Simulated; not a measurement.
The calculation used DFT PBE, scalar-relativistic, plane waves, PAW. All cells share a 420 eV cutoff and Γ-centred k meshes spaced at most about 0.3 Å⁻¹ (2π included). No spin polarisation.

Temperature and zero-point effects are left out.

Two forms of MgSe were relaxed alike.

A.

```cif
data_structure
_symmetry_space_group_name_H-M 'P6_3/mmc'
_symmetry_Int_Tables_number 194
_cell_length_a 3.8115
_cell_length_b 3.8115
_cell_length_c 6.9499
_cell_angle_alpha 90.000
_cell_angle_beta 90.000
_cell_angle_gamma 120.000
_cell_volume 87.44
loop_
_atom_site_label
_atom_site_type_symbol
_atom_site_symmetry_multiplicity
_atom_site_Wyckoff_symbol
_atom_site_fract_x
_atom_site_fract_y
_atom_site_fract_z
_atom_site_occupancy
Mg1 Mg 2 c 0.33333 0.66667 0.25000 1
Se1 Se 2 a 0.00000 0.00000 0.00000 1
```

B.

```cif
data_structure
_symmetry_space_group_name_H-M 'P6_3/mmc'
_symmetry_Int_Tables_number 194
_cell_length_a 3.8752
_cell_length_b 3.8752
_cell_length_c 6.4508
_cell_angle_alpha 90.000
_cell_angle_beta 90.000
_cell_angle_gamma 120.000
_cell_volume 83.89
loop_
_atom_site_label
_atom_site_type_symbol
_atom_site_symmetry_multiplicity
_atom_site_Wyckoff_symbol
_atom_site_fract_x
_atom_site_fract_y
_atom_site_fract_z
_atom_site_occupancy
Mg1 Mg 2 a 0.00000 0.00000 0.00000 1
Se1 Se 2 c 0.33333 0.66667 0.25000 1
```

**Question.** Which arrangement of the elements on these sites is preferred, and by what margin?

**Answer.** B is lower, by 222 meV/atom. The two share one framework of sites and differ in which element sits where. A has the anti-nickel arsenide type, space group P6_3/mmc (No. 194), 21.9 Å³/atom and a gap of 0.38 eV on its mesh; B has the nickel arsenide type, space group P6_3/mmc (No. 194), 21.0 Å³/atom and a gap of 2.25 eV. Counting Se atoms around Mg (those within 1.25 times the shortest such distance or 1.15 times the sum of covalent radii), A and B both have Mg 6. The denser one is the lower, and pressure would at first widen the difference. In A, Mg has 6 Se at 2.80 Å; Se is surrounded by 6 Mg at 2.80 Å. In B, Mg is surrounded by 6 Se at 2.76 Å and 2 Mg at 3.23 Å; around Se lie 6 Mg at 2.76 Å. Both come from invented guesses. The lowest form computed isn't among them: it has the wurtzite type, space group P6_3mc (No. 186), 26.9 Å³/atom, is reached from a Materials Project cell and lies 26 meV/atom below the best shown.

Kohn–Sham gaps at this level usually fall short of measured ones.
